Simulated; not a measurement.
Elements on the sites of an ideal rock salt lattice, at a guessed lattice constant:

```xyz
16
Lattice="-4.9825 4.9825 0.0000 -4.9825 0.0000 4.9825 0.0000 4.9825 4.9825" Properties=species:S:1:pos:R:3 pbc="T T T"
Se   -7.4737    7.4737    7.4737
Se   -4.9825    4.9825    7.4737
Se   -4.9825    7.4737    4.9825
Se   -7.4737    4.9825    4.9825
Se   -2.4912    4.9825    4.9825
Se   -4.9825    2.4912    4.9825
Se   -4.9825    4.9825    2.4912
Se   -2.4912    2.4912    2.4912
Sn   -2.4912    2.4912    0.0000
Sn   -4.9825    2.4912    2.4912
Sn   -2.4912    4.9825    2.4912
Sn   -4.9825    4.9825    4.9825
Pb    0.0000    0.0000    0.0000
Pb   -2.4912    0.0000    2.4912
Pb    0.0000    2.4912    2.4912
Pb   -2.4912    2.4912    4.9825
```

Cell and atoms were relaxed without symmetry on coarser meshes and computed once more. All numbers below come from DFT PBE, scalar-relativistic, plane waves, PAW.

Cutoff 420 eV; k points 5×5×5 on the computed 16-atom cell (Γ-centred); Gaussian smearing, width 0.10 eV; no spin polarisation.

The relaxation ran on 2×2×2 (shifted) and then 3×3×3 k points with a smearing of 0.1 eV, from sites shaken by 0.02 Å.

Problem. What does the relaxation give?

Solution. A volume of 28.91 Å³/atom and a gap on the mesh of 0.11 eV. It lies 0.50 eV/atom below the elements' standard states (static lattices, no corrections for gases). The atoms leave their sites by 0.08 Å (root mean square) and 0.09 Å at most, and the cell stretches by up to 0.2 % at fixed volume.

```
Se Sn Pb
1.0
    -6.15023    6.15142    0.00586
    -6.13913    0.01707    6.14265
    -0.01613    6.14124    6.14358
Se Sn Pb
8 4 4
Direct
  0.74057 0.74756 0.74902
  0.25556 0.74249 0.74399
  0.74058 0.24756 0.74902
  0.74058 0.74755 0.24901
  0.25557 0.24248 0.74400
  0.25558 0.74249 0.24400
  0.74058 0.24756 0.24901
  0.25556 0.24248 0.24400
  0.50150 0.00314 0.00563
  0.50149 0.50317 0.00560
  0.50148 0.00315 0.50562
  0.50151 0.50315 0.50560
  0.00169 0.00149 0.00380
  0.00168 0.50148 0.00379
  0.00167 0.00150 0.50379
  0.00168 0.50148 0.50381
```

The final mesh leaves forces up to 0.03 eV/Å and stresses up to 0.4 GPa: the relaxation ran on a coarser mesh, so the cell's shape, its bonds and its energy belong partly to that mesh.

Spin-orbit coupling is left out, which matters for the bands of heavy elements. The gap is read on a mesh, which can miss the band edges, so it can be too wide.

Cost: 2 runs of about 15 core-minutes in all (earlier runs that led there not counted), on Intel Xeon 6975P-C (Granite Rapids) (shared hosts).